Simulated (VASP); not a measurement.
# LiF: kinetic-energy density

LiF, Fm-3m (no. 225), 2 atoms in the cell. PBE; PAW potentials F, Li_sv (PBE set).

## Input

INCAR:
```
SYSTEM = LiF
  ALGO = Normal
  EDIFF = 1E-7
  ENCUT = 520
  ISIF = 2
  ISMEAR = 0
  LASPH = .True.
  LCHARG = .True.
  LREAL = .False.
  LTAU = .True.
  LWAVE = .False.
  NELM = 100
  PREC = Accurate
  SIGMA = 0.02
```

KPOINTS:
```
k-points
0
Gamma
  10 10 10
```

POSCAR:
```
LiF
1.0
    0.0000000000      2.0140000000      2.0140000000
    2.0140000000      0.0000000000      2.0140000000
    2.0140000000      2.0140000000      0.0000000000
F Li
1 1
Direct
    0.5000000000      0.5000000000      0.5000000000
    0.0000000000      0.0000000000      0.0000000000
```

Commands:
```
cat potpaw_PBE.64/F/POTCAR potpaw_PBE.64/Li_sv/POTCAR > POTCAR
mpirun -np 1 vasp_std > vasp.out
```

## Result

- Kinetic energy of the pseudo orbitals (eV): 303.97

VASP 6.6.1 took 4.7 s on 1 core (Intel Xeon Platinum 8488C (Sapphire Rapids)), a shared host.
